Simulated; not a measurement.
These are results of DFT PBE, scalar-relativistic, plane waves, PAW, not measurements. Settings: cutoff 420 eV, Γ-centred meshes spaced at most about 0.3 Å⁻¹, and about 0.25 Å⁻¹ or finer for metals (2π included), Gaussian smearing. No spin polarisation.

All energies are static (0 K, no zero-point motion).

Two relaxed structures of Sb3Pb:

A.

```
Sb Pb
1.0
     6.77008    0.00000    0.00000
    -3.38504    5.86306    0.00000
     0.00000    0.00000    5.82240
Sb Pb
6 2
Direct
  0.32290 0.16145 0.75000
  0.83855 0.16145 0.75000
  0.83855 0.67710 0.75000
  0.67710 0.83855 0.25000
  0.16145 0.83855 0.25000
  0.16145 0.32290 0.25000
  0.66667 0.33333 0.25000
  0.33333 0.66667 0.75000
```

B.

```
Sb Pb
1.0
     4.87684    0.00000    0.00000
     0.00000    4.87684    0.00000
     0.00000    0.00000    4.87684
Sb Pb
3 1
Direct
  0.00000 0.50000 0.50000
  0.50000 0.00000 0.50000
  0.50000 0.50000 0.00000
  0.00000 0.00000 0.00000
```

Question: Which form is favoured at zero pressure, and by what margin per atom?

Answer: A is lower, by 30 meV/atom. A has the Ni3Sn (D0_19) type, space group P6_3/mmc (No. 194), 28.9 Å³/atom and no gap on its mesh; B has the Cu3Au (L1_2) type, space group Pm-3m (No. 221), 29.0 Å³/atom and no gap. Even the lower one lies +0.18 eV/atom against the reference forms of the elements (uncorrected), so neither is stable at this level. In A, Sb is surrounded by 8 Sb at 3.28–3.49 Å and 4 Pb at 3.39–3.54 Å; Pb has 12 Sb at 3.39–3.54 Å. In B, Sb is surrounded by 4 Pb at 3.45 Å and 8 Sb at 3.45 Å; around Pb lie 12 Sb at 3.45 Å. Origin: A, reached from a Materials Project cell; B, invented. The lowest form computed isn't among them: it has space group Im-3m (No. 229), 31.2 Å³/atom and lies 118 meV/atom below the best shown.

These runs have no spin–orbit coupling, which can matter for Pb and Sb. Cells relaxed within their symmetry can be saddle points. Some types were kept out of the candidates beforehand, so the set may lack a known form.
